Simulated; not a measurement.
## Mo2N monolayer under uniaxial strain along the armchair direction, normal to a, with the width clamped

Aim: how do the optical modes of Mo2N monolayer shift and split under this strain?

Program: an electronic-structure code. Level of theory: DFT PBE, scalar-relativistic, plane waves, PAW; PAW set soft_1. Results are calculated unless marked as measured.

### Step 1. The starting structure

The cell holds 3 atoms: 1 N and 2 Mo. Its edges and angles: a = 2.950 Å, b = 2.950 Å, c = 28.600 Å, α = 90.0°, β = 90.0°, γ = 120.0°. Vacuum lies along c. The height across the vacuum is the one that the program set for its solve, not the one typed.

### Step 2. A rough relaxation first

The start is far from rest, so a relaxation with loose tolerances brings it close first. The program lengthens the typed cell of 20.0 Å along the normal to 28.6 Å, as its cut-off of the electrostatics needs, and moves no atom.

input.yaml

```yaml
crystal:
  lattice:
    - [2.95, 0.0, 0.0]
    - [-1.475, 2.55477, 0.0]
    - [0.0, 0.0, 20.0]
  atoms:
    - { symbol: "N", position: [0.0, 0.0, 0.5] }
    - { symbol: Mo, position: [0.333333, 0.666667, 0.56] }
    - { symbol: Mo, position: [0.666667, 0.333333, 0.44] }
  periodic: [true, true, false]
kpoints:
  mp_grid: { grid: [9, 9, 1] }
hamiltonian:
  xc: pbe
  pseudopotentials: { kind: paw, paw: { folder: soft_1 } }
scf:
  occupations: { method: gaussian, width: 0.1 }
output:
  forces: true
  stress: true
  eigenvalues: true
relax:
  adjacent_minimum: "off"
  f_tol: 0.05
  max_steps: 80
  cell: { stress_2d_tol: 0.02 }
```

Launch:

```sh
$ dft run input.yaml --threads 4 --pin off --max-ram 16384MiB --backend cpu --events-out ev --progress --plain --runs-dir out
```

Numbers of over 12 decimals in the logs are rounded to 6 here.

Output:

```text
[...]
F+E_penalty+E_count = -10293.91966087 eV   max|allowed force component| = 2.638e-4 eV/Å   (the final SCF, on the basis selected at the relaxed cell)
  cell:  # Å, volume = 191.8095 Å³
    - [2.782830, 0, 0]
    - [-1.391415, 2.410002, 0]
    - [0, 0, 28.6]
  atoms:
    - { symbol: N, position: [0, 0, 0.349650] }
    - { symbol: Mo, position: [0.333333, 0.666667, 0.399139] }
    - { symbol: Mo, position: [0.666667, 0.333333, 0.300162] }
[key lines of the parts left out:]
SCF converged after 6 iterations
Free energy (F): -10293.919661 eV
Fermi energy:    -5.123059 eV
P = ½ c Tr σ = 0.0055 N/m
```

Wall time 13 s (4 threads of Arm Neoverse V1, shared host); peak memory 0.44 GiB.

This run has no spin polarisation although its electron count is odd.

Relaxation path:

| step | energy less that of the first step (eV) | largest force component (eV/Å) | volume (Å³) |
| --- | --- | --- | --- |
| 1 | 0.0000 | 0.8338 | 215.55 |
| 2 | -0.1626 | 0.4737 | 202.81 |
| 3 | -0.2030 | 0.0028 | 199.76 |
| 4 | -0.2239 | 0.2733 | 189.67 |
| 5 | -0.2261 | 0.1234 | 194.53 |
| 6 | -0.2325 | 0.0039 | 192.06 |
| 7 | -0.2326 | 0.0035 | 191.89 |
| 8* | -0.2301 | 0.0031 | 191.89 |
| 9 | -0.2301 | 0.0003 | 191.81 |
| 10* | -0.2301 | 0.0003 | 191.81 |

Relaxation steps marked * repeat the geometry before them on a plane-wave basis chosen anew for their cell, so energy and pressure can jump there.

Forces are held to the 12 operations that the run works with; a distortion that breaks them can't arise in this run.

| cell as run | before | after | change |
| --- | --- | --- | --- |
| a (Å) | 2.950 | 2.783 | -5.7 % |
| b (Å) | 2.950 | 2.783 | -5.7 % |

The atoms that moved most (Å, along periodic axes as changes of fractional coordinates times the final cell, across vacuum about the mean position):

| atom | dx | dy | dz | length |
| --- | --- | --- | --- | --- |
| Mo3 | 0.000 | 0.000 | -0.215 | 0.215 |
| Mo2 | 0.000 | 0.000 | 0.215 | 0.215 |

The relaxed structure:

```cif
data_structure
_symmetry_space_group_name_H-M 'P 1'
_symmetry_Int_Tables_number 1
_cell_length_a 2.7828
_cell_length_b 2.7828
_cell_length_c 28.6000
_cell_angle_alpha 90.000
_cell_angle_beta 90.000
_cell_angle_gamma 120.000
_cell_volume 191.81
loop_
_atom_site_label
_atom_site_type_symbol
_atom_site_fract_x
_atom_site_fract_y
_atom_site_fract_z
_atom_site_occupancy
N1 N 0.00000 0.00000 0.34965 1
Mo2 Mo 0.33333 0.66667 0.39914 1
Mo3 Mo 0.66667 0.33333 0.30016 1
```

Numbers from this step:

- gap on the k-mesh: 0 eV
- area per atom: 2.236 Å²

The relaxation ends with a largest force component of 2.6e-4 eV/Å.

### Step 3. Relaxation

Harmonic phonons are second derivatives at a point where the forces vanish, and they are wanted at zero stress, so atoms and cell are relaxed first.

input.yaml, the sections that differ from step 2:

```yaml
crystal:
  lattice:
    - [2.7828302061, 0.0, 0.0]
    - [-1.391415103, 2.4100016529, 0.0]
    - [0.0, 0.0, 28.6]
  atoms:
    - { symbol: "N", position: [0.0, 0.0, 0.3496503497] }
    - { symbol: Mo, position: [0.3333333333, 0.6666666667, 0.3991389797] }
    - { symbol: Mo, position: [0.6666666667, 0.3333333333, 0.3001617196] }
  periodic: [true, true, false]
kpoints:
  mp_grid: { grid: [18, 18, 1] }
relax:
  adjacent_minimum: "off"
  f_tol: 0.005
  max_steps: 80
  cell: { stress_2d_tol: 0.02 }
# hamiltonian, scf, output: as in step 2
```

Output:

```text
[...]
Crystal: 3 atoms, lattice volume = 191.809 Å³
Basis set: ecut = 420 eV, 3803 PW (Γ), exchange–correlation on 40×40×384 points (8 copies of the dense FFT grid, shifted against one another)
Bands: 21, of which v1, the nominal top of the filled ones, is band 17 counted from 1 (16 counted from 0)
Symmetry: 12 space group operations
[...]
k-points: 37 of 324
[...]
--- Relaxed structure (6 steps of the walk, 5 accepted, 2 SCFs on fresh bases) ---
[...]
cell:  # Å, volume = 194.3459 Å³
    - [2.801169, -2.9057767312275355e-11, 0]
    - [-1.400585, 2.425884, 0]
    - [0, 0, 28.6]
  atoms:
    - { symbol: N, position: [0, 0, 0.349650] }
    - { symbol: Mo, position: [0.333333, 0.666667, 0.398274] }
    - { symbol: Mo, position: [0.666667, 0.333333, 0.301026] }
[key lines of the parts left out:]
SCF converged after 5 iterations
Free energy (F): -10293.901673 eV
Fermi energy:    -5.050066 eV
P = ½ c Tr σ = 0.0010 N/m
```

The job ended after 25 s (4 threads; peak memory 0.46 GiB).

The steps of the relaxation:

| step | energy less that of the first step (eV) | largest force component (eV/Å) | volume (Å³) |
| --- | --- | --- | --- |
| 1 | 0.0000 | 0.0746 | 191.81 |
| 2 | -0.0019 | 0.0850 | 193.37 |
| 3 | 0.0009 | 0.2017 | 194.22 |
| 4 | -0.0026 | 0.0044 | 194.26 |
| 5 | -0.0026 | 0.0004 | 194.30 |
| 6* | -0.0032 | 0.0004 | 194.30 |
| 7 | -0.0032 | 0.0001 | 194.35 |
| 8* | -0.0032 | 0.0001 | 194.35 |

Relaxation steps marked * repeat the geometry before them on a plane-wave basis chosen anew for their cell, so energy and pressure can jump there. Relaxation step 3 was tried and not accepted.

Forces are held to the 12 operations that the run works with; a distortion that breaks them can't arise in this run.

| cell as run | before | after | change |
| --- | --- | --- | --- |
| a (Å) | 2.783 | 2.801 | +0.7 % |
| b (Å) | 2.783 | 2.801 | +0.7 % |

The atoms that moved most (Å, along periodic axes as changes of fractional coordinates times the final cell, across vacuum about the mean position):

| atom | dx | dy | dz | length |
| --- | --- | --- | --- | --- |
| Mo3 | 0.000 | 0.000 | 0.025 | 0.025 |
| Mo2 | 0.000 | 0.000 | -0.025 | 0.025 |

Final coordinates:

```
N Mo
1.0
     2.80117    0.00000    0.00000
    -1.40058    2.42588    0.00000
     0.00000    0.00000   28.60000
N Mo
1 2
Direct
  0.00000 0.00000 0.34965
  0.33333 0.66667 0.39827
  0.66667 0.33333 0.30103
```

Numbers from this step:

```
area per atom : 2.265 Å²
```

The relaxation ends with a largest force component of 5.4e-5 eV/Å.

### Step 4. Tight relaxation

Phonons need small forces and stress, so the relaxation is finished with tight tolerances on 18×18×1 k points.

input.yaml

```yaml
crystal:
  lattice:
    - [2.8011690991, 0.0, 0.0]
    - [-1.4005845495, 2.4258836001, 0.0]
    - [0.0, 0.0, 28.6]
  atoms:
    - { symbol: "N", position: [0.0, 0.0, 0.3496503497] }
    - { symbol: Mo, position: [0.3333333333, 0.6666666667, 0.3982744638] }
    - { symbol: Mo, position: [0.6666666667, 0.3333333333, 0.3010262355] }
  periodic: [true, true, false]
kpoints:
  mp_grid: { grid: [18, 18, 1] }
hamiltonian:
  xc: pbe
  pseudopotentials: { kind: paw, paw: { folder: soft_1 } }
scf:
  occupations: { method: methfessel_paxton, width: 0.2 }
output:
  forces: true
  stress: true
  eigenvalues: true
  write_density: true
  write_potential: true
  elf: true
  volumetric_format: npy
relax:
  adjacent_minimum: "off"
  f_tol: 0.001
  max_steps: 60
  cell: { stress_2d_tol: 0.002 }
```

Output:

```text
[...]
Crystal: 3 atoms, lattice volume = 194.346 Å³
Basis set: ecut = 420 eV, 3839 PW (Γ), exchange–correlation on 40×40×384 points (8 copies of the dense FFT grid, shifted against one another)
Bands: 21, of which v1, the nominal top of the filled ones, is band 17 counted from 1 (16 counted from 0)
Symmetry: 12 space group operations
[...]
k-points: 37 of 324
[...]
--- Relaxed structure (2 steps of the walk, 2 accepted, 1 SCFs on fresh bases) ---
[...]
cell:  # Å, volume = 194.3426 Å³
    - [2.801145, -2.8867306020894985e-11, 0]
    - [-1.400573, 2.425863, 0]
    - [0, 0, 28.6]
  atoms:
    - { symbol: N, position: [0, 0, 0.349650] }
    - { symbol: Mo, position: [0.333333, 0.666667, 0.398275] }
    - { symbol: Mo, position: [0.666667, 0.333333, 0.301026] }
[key lines of the parts left out:]
SCF converged after 10 iterations
Free energy (F): -10293.895547 eV
Fermi energy:    -5.049371 eV
P = ½ c Tr σ = 0.0008 N/m
```

Run time: 11 s. Hardware: 4 threads; peak memory 0.45 GiB; 42 s of CPU time.

Little changed from the start: no atom moved by 0.005 Å and no cell edge by 0.1 %.

Valence density in the ac plane at fractional y = 0.000, with atoms of N within 0.2 Å of it. It is the smooth field of the valence electrons, not physical close to the nuclei.

Ten steps, logarithmic in the rise over the least value, from '0' (0.0 e/Å³) to '9' (3.0 e/Å³), each cell a mean:
```
000000000000000
000000000000000
000000000000000
000000000000000
000000000000000
000000000000000
000000000000000
000000000000000
000000000000000
000000000000000
000000000000000
000000000000000
000000000000000
333444444444433
666566777766566
999876544567899
666666777766666
334444555544443
111100000000111
000000000000000
000000000000000
000000000000000
000000000000000
000000000000000
```
Columns run along a (2.8 Å), rows up along c (28.6 Å). Atoms in or near the plane, at fractional coordinates: N at (0.00, 0.35).

ELF in the ac plane at fractional y = 0.000, with atoms of N within 0.2 Å of it. It is the smooth field of the valence electrons, not physical close to the nuclei.

Values, 24 rows by 15 columns, each cell a mean:
```
0.00 0.00 0.00 0.00 0.00 0.00 0.00 0.00 0.00 0.00 0.00 0.00 0.00 0.00 0.00
0.00 0.00 0.00 0.00 0.00 0.00 0.00 0.00 0.00 0.00 0.00 0.00 0.00 0.00 0.00
0.00 0.00 0.00 0.00 0.00 0.00 0.00 0.00 0.00 0.00 0.00 0.00 0.00 0.00 0.00
0.00 0.00 0.00 0.00 0.00 0.00 0.00 0.00 0.00 0.00 0.00 0.00 0.00 0.00 0.00
0.00 0.00 0.00 0.00 0.00 0.00 0.00 0.00 0.00 0.00 0.00 0.00 0.00 0.00 0.00
0.00 0.00 0.00 0.00 0.00 0.00 0.00 0.00 0.00 0.00 0.00 0.00 0.00 0.00 0.00
0.00 0.00 0.00 0.00 0.00 0.00 0.00 0.00 0.00 0.00 0.00 0.00 0.00 0.00 0.00
0.00 0.00 0.00 0.00 0.00 0.00 0.00 0.00 0.00 0.00 0.00 0.00 0.00 0.00 0.00
0.00 0.00 0.00 0.00 0.00 0.00 0.00 0.00 0.00 0.00 0.00 0.00 0.00 0.00 0.00
0.00 0.00 0.00 0.00 0.00 0.00 0.00 0.00 0.00 0.00 0.00 0.00 0.00 0.00 0.00
0.00 0.00 0.00 0.00 0.00 0.00 0.00 0.00 0.00 0.00 0.00 0.00 0.00 0.00 0.00
0.03 0.03 0.02 0.02 0.02 0.02 0.02 0.02 0.02 0.02 0.02 0.02 0.02 0.02 0.03
0.29 0.28 0.25 0.22 0.18 0.15 0.12 0.11 0.11 0.12 0.15 0.18 0.22 0.25 0.28
0.60 0.58 0.51 0.41 0.31 0.23 0.20 0.18 0.18 0.20 0.23 0.31 0.41 0.51 0.58
0.45 0.42 0.35 0.27 0.23 0.27 0.34 0.39 0.39 0.34 0.27 0.23 0.27 0.35 0.42
0.41 0.51 0.70 0.76 0.66 0.43 0.22 0.14 0.14 0.22 0.43 0.66 0.76 0.70 0.51
0.46 0.44 0.37 0.29 0.24 0.27 0.33 0.38 0.38 0.34 0.27 0.24 0.29 0.37 0.44
0.60 0.58 0.51 0.40 0.30 0.24 0.20 0.19 0.19 0.20 0.24 0.30 0.40 0.51 0.58
0.31 0.30 0.27 0.23 0.19 0.16 0.13 0.12 0.12 0.13 0.16 0.19 0.23 0.27 0.30
0.03 0.03 0.03 0.03 0.02 0.02 0.02 0.02 0.02 0.02 0.02 0.02 0.03 0.03 0.03
0.00 0.00 0.00 0.00 0.00 0.00 0.00 0.00 0.00 0.00 0.00 0.00 0.00 0.00 0.00
0.00 0.00 0.00 0.00 0.00 0.00 0.00 0.00 0.00 0.00 0.00 0.00 0.00 0.00 0.00
0.00 0.00 0.00 0.00 0.00 0.00 0.00 0.00 0.00 0.00 0.00 0.00 0.00 0.00 0.00
0.00 0.00 0.00 0.00 0.00 0.00 0.00 0.00 0.00 0.00 0.00 0.00 0.00 0.00 0.00
```
Columns run along a (2.8 Å), rows up along c (28.6 Å). Atoms in or near the plane, at fractional coordinates: N at (0.00, 0.35).

Electrostatic potential energy in the ac plane at fractional y = 0.000, with atoms of N within 0.2 Å of it. With pseudopotentials it is smooth inside the atoms' cores, unlike the true potential.

Ten even steps from '_' (-27 eV) to '@' (0 eV), each cell a mean:
```
@@@@@@@@@@@@@@@@@@@@@@@@@@@@@@
@@@@@@@@@@@@@@@@@@@@@@@@@@@@@@
@@@@@@@@@@@@@@@@@@@@@@@@@@@@@@
@@@@@@@@@@@@@@@@@@@@@@@@@@@@@@
@@@@@@@@@@@@@@@@@@@@@@@@@@@@@@
@@@@@@@@@@@@@@@@@@@@@@@@@@@@@@
@@@@@@@@@@@@@@@@@@@@@@@@@@@@@@
@@@@@@@@@@@@@@@@@@@@@@@@@@@@@@
@@@@@@@@@@@@@@@@@@@@@@@@@@@@@@
@@@@@@@@@@@@@@@@@@@@@@@@@@@@@@
@@@@@@@@@@@@@@@@@@@@@@@@@@@@@@
@@@@@@@@@@@@@@@@@@@@@@@@@@@@@@
@@@@@@@@@@@@@@@@@@@@@@@@@@@@@@
@@@@@@%%%%##********##%%%%@@@@
##******==::..____..::==******
______..++############++..____
********==::........::==******
@@@@%%%%####********####%%%%@@
@@@@@@@@@@@@@@@@@@@@@@@@@@@@@@
@@@@@@@@@@@@@@@@@@@@@@@@@@@@@@
@@@@@@@@@@@@@@@@@@@@@@@@@@@@@@
@@@@@@@@@@@@@@@@@@@@@@@@@@@@@@
@@@@@@@@@@@@@@@@@@@@@@@@@@@@@@
@@@@@@@@@@@@@@@@@@@@@@@@@@@@@@
```
Columns run along a (2.8 Å; values clipped at the 3rd and 97th percentile), rows up along c (28.6 Å). Atoms in or near the plane, at fractional coordinates: N at (0.00, 0.35).

The largest force component left is 0.11 meV/Å, within the tolerances set.

### Step 5. Modes at rest

The force constants come from the linear response of the density to a displacement.

The modes at rest are the reference of the series.

input.yaml, the sections that differ from step 4:

```yaml
crystal:
  lattice:
    - [2.8011454422, 0.0, 0.0]
    - [-1.4005727211, 2.4258631126, 0.0]
    - [0.0, 0.0, 28.6]
  atoms:
    - { symbol: "N", position: [0.0, 0.0, 0.3496503497] }
    - { symbol: Mo, position: [0.3333333333, 0.6666666667, 0.3982745419] }
    - { symbol: Mo, position: [0.6666666667, 0.3333333333, 0.3010261574] }
  periodic: [true, true, false]
output:
  eigenvalues: true
phonons:
  method: dfpt
# kpoints, hamiltonian, scf: as in step 4
# relax: removed
```

Output:

```text
Warning: crystal.symmetry: narrowed to the stabiliser of the run's FFT grids — unitary ops 12 → 6. A phonons.method: dfpt run fills in the rows of the dynamical matrix that it does not solve by its symmetry operations, which is exact only for operations that map its FFT grids onto themselves: filled in by any other, the frequencies could depend on the order in which like atoms are typed, or, by more than the grids' own error, on where the crystal sits among the grids' points. Excluded: 6 operations. The run can therefore solve more perturbations, solve them on more k-points, or both, and cost more. [rest of the remark cut]
[...]
Crystal: 3 atoms, lattice volume = 194.343 Å³
Basis set: ecut = 420 eV, 3839 PW (Γ), exchange–correlation on 40×40×384 points (8 copies of the dense FFT grid, shifted against one another)
Bands: 21, of which v1, the nominal top of the filled ones, is band 17 counted from 1 (16 counted from 0)
Symmetry: 12 space group operations
k-points: 91 of 324 (irreducible under 2 space group operations, time reversal used)
[...]
SCF iter   1: F=—  HF=-10297.588821 eV  |F-HF|=—  |Δ(HF+E_count)|=         —  Δρ=7.72e-2  dr2=1.58e1  ethr=3.10e-3  ⟨swp⟩=11.6  Hψ=15480  notcnv=0
[...]
SCF iter   2: F=—  HF=-10294.854228 eV  |F-HF|=—  |Δ(HF+E_count)|=    2.73e0  S|Δr|=    0.00e0  Δρ=5.23e-2  dr2=5.17e0  ethr=3.10e-3  ⟨swp⟩=11.1  Hψ=24508  notcnv=0
automatic band count: the SCF goes on with 25 bands, as 21 were too few: they end inside the smearing window of the response
SCF iter   3: F=—  HF=-10293.925408 eV  |F-HF|=—  |Δ(HF+E_count)|=   9.29e-1  S|Δr|=    0.00e0  Δρ=8.43e-3  dr2=1.89e-1  ethr=3.10e-3  ⟨swp⟩=4.0  Hψ=6714  notcnv=0  defer=146
[...]
SCF iter  12: F=-10293.895547 eV  HF=-10293.895547 eV  |F-HF|=1.16e-10  |Δ(HF+E_count)|=  7.04e-10  S|Δr|=    0.00e0  Δρ=5.67e-8  dr2=4.08e-12  ethr=1.00e-12  ⟨swp⟩=23.3  Hψ=23958  notcnv=0
SCF 1 converged in 12 iterations: F = -10293.895547 eV  dr2 = 4.08e-12
[...]
DFPT response loops at Γ: preconditioner auto → none (partly filled bands, converged f_vac=0.740); β = 0.50; Broyden in place of MSR1
SCF converged after 12 iterations
[...]
Free energy (F): -10293.895547 eV
[...]
Internal energy: -10293.893060 eV  (E = F + TS)
E sigma→0 (E₀):  -10293.894925 eV
Entropy (-TS):   -0.002487 eV (-0.829 meV/atom)
Fermi energy:    -5.049373 eV
[...]
--- Band table (eV; the first three rows and the last of 91) ---
  k-point 0: bands = [... 13 lower, -6.2744, -6.2744, -6.0924, -5.9711, -5.4658, -4.6433, -4.6433, -4.1714, ... 4 higher]
  k-point 1: bands = [... 13 lower, -6.5526, -6.1736, -6.0315, -5.9923, -5.5103, -4.7452, -4.7286, -4.0584, ... 4 higher]
  k-point 2: bands = [... 13 lower, -7.0274, -6.2691, -5.9508, -5.8760, -5.4051, -4.8125, -4.8040, -3.8847, ... 4 higher]
  k-point 90: bands = [... 13 lower, -6.9279, -6.5944, -6.2322, -4.9877, -3.8414, -3.4605, -2.3679, -2.2374, ... 4 higher]
  ° read free of the cell's end (the report's vacuum.weakly_bound_levels)
--- Phonons (Γ-DFPT): 6 representative perturbations + reference, on 91 of 324 k-points (Σ response iterations 32) ---
  ASR residual: 4.547e-5 → 0.000e0 eV/Å²; symmetrization residual: 5.628e-6 eV/Å²
  The last average, over the group as it would stand without the narrowing to the FFT grids, took up to 5.961e-7 eV/Å² of the zone centre's force constants
  ASR residual per site (eV/Å²): 4.55e-5 4.38e-5 4.16e-5
  Γ frequencies (cm⁻¹): 0.00 0.00 0.00 123.78 123.78 178.93 252.15 252.15 592.54
  non-analytic LO–TO correction: not included (Born effective charges unavailable; polar crystals: no LO–TO splitting at Γ)
```

It took 91 s on 4 threads; peak memory 1.3 GiB.

Reading the cycles: dr2 is the Hartree energy of the density residual (eV), the measure of convergence; HF is the Harris–Foulkes estimate of the energy, which meets the free energy F at convergence.

This step gave:

```yaml
sum_rule_residual_before_enforcement: 4.55e-5 eV/Å²
point_group: -3m
highest_optical_mode_at_the_zone_centre_no_lo_to_term: 592.5 cm⁻¹
lowest_optical_zone_centre_mode: 123.8 cm⁻¹
```

Patterns of degenerate modes are one choice out of their space. The modes at Γ (shares of kinetic energy by element, %):

| mode | frequency (cm⁻¹) | symmetry | N % | Mo % |
| --- | --- | --- | --- | --- |
| 1 | 0.0 | acoustic | 7 | 93 |
| 2 | 0.0 | acoustic | 7 | 93 |
| 3 | 0.0 | acoustic | 7 | 93 |
| 4 | 123.8 | Eg | 0 | 100 |
| 5 | 123.8 | Eg | 0 | 100 |
| 6 | 178.9 | A1g | 0 | 100 |
| 7 | 252.2 | Eu | 93 | 7 |
| 8 | 252.2 | Eu | 93 | 7 |
| 9 | 592.5 | A2u | 93 | 7 |

Displacements in mode 4 (123.8 cm⁻¹), the largest set to 1:
```
N1   0.00  0.00  0.00
Mo2 -0.34  1.00  0.00
Mo3  0.34 -1.00  0.00
```

Displacements in mode 9 (592.5 cm⁻¹), the largest set to 1:
```
N1   0.00  0.00  1.00
Mo2  0.00  0.00 -0.07
Mo3  0.00  0.00 -0.07
```

Before it was imposed, the acoustic sum rule was missed by 4.5e-5 eV/Å². Small misses are needed for a sound result but don't prove that mesh and cutoff are converged. The lowest optical mode is real, 124 cm⁻¹.

(Part 1 of 2 ends here.)

[Logs are printed without paths, hosts, clocks, repeated set-up lines and the standing remarks that a program may print on its own settings, such as how far it seeks lower states.]

[Hosts, paths, dates, database ids (printed as entryN), source tags and the programs' standing remarks are cut or masked in the printed files.]
